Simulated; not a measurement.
KF in the NiAs-type structure, relaxed with r2SCAN, was run in a PAW code under altered settings. All numbers are computed, without spin polarisation but where a row says otherwise.

```
K F
1.0
     3.65993    0.00000    0.00000
    -1.82997    3.16960    0.00000
     0.00000    0.00000    6.47881
K F
2 2
Direct
  0.00000 0.00000 0.00000
  0.00000 0.00000 0.50000
  0.33333 0.66667 0.25000
  0.66667 0.33333 0.75000
```

The base run's other keys:
```yaml
kpoints:
  mp_grid: { grid: [6, 6, 2] }
hamiltonian:
  xc: hse06
scf:
  occupations: { method: fixed }
  n_extra_bands: 5
```

It takes 13 iterations with 1473 plane waves at 420 eV and 14 k points, and leaves a mean stress of +1.07 GPa. The gap over this mesh is 8.207 eV.

Outcomes, with energy and stress as changes against the base:

| setting | outcome | ΔF (meV/atom) | Δ mean stress (GPa) | gap on the mesh (eV) | iterations |
| --- | --- | --- | --- | --- | --- |
| PBE hybrid, exx coeff -0.2, omega 0.1 1/Å | refused | – | – | – | – |
| PBE hybrid, exx coeff 0.75, unscreened | converged | – | -2.0 | 14.803 | 19 |
| scf.n_extra_bands: 1 | converged | 0.0 | 0.0 | 8.207 | 12 |
| hamiltonian.dispersion: d3bj | converged | -227 | -1.9 | 8.207 | 13 |

A dash marks a value that wasn't obtained or can't be compared. Stress is positive in compression. The base's mesh is coarse for a hybrid, so its own values aren't converged.

- PBE hybrid, exx coeff -0.2, omega 0.1 1/Å. The program doesn't start. Error: invalid value for `hamiltonian.xc.exx.coeff`: must be finite and in (0, 1]; got -0.2
- PBE hybrid, exx coeff 0.75, unscreened. That is 75 % exact exchange, at all ranges, against HSE06's 25 % screened at 0.208 1/Å. The mean stress moves by -2.0 GPa and the gap on the mesh by +6.596 eV (to 14.803). Totals of different functionals aren't comparable.
- hamiltonian.dispersion: d3bj. The free energy moves by -227 meV an atom, the mean stress by -1.9 GPa and the gap on the mesh by 0.000 eV (to 8.207). A pairwise correction adds to energy, forces and stress and leaves the bands alone.

Within 1 meV an atom, 0.1 GPa and 0.005 eV of the base stay: scf.n_extra_bands: 1.

The stress of a hybrid is loosely converged in these runs.

The meshes of the hybrids are coarse, so their gaps aren't converged to the digits shown.

Run times: 4 of the runs behind this (inputs of 4 atoms) took 10 to 14 s of wall time each, on 4 threads (processor not recorded). Among them: HSE06 single point, 11 s. Launch command: `dft run input.yaml --threads 4 --pin off --max-ram 3686MiB --backend cpu --events-out ev --progress --plain --runs-dir out`. The program was a development build.
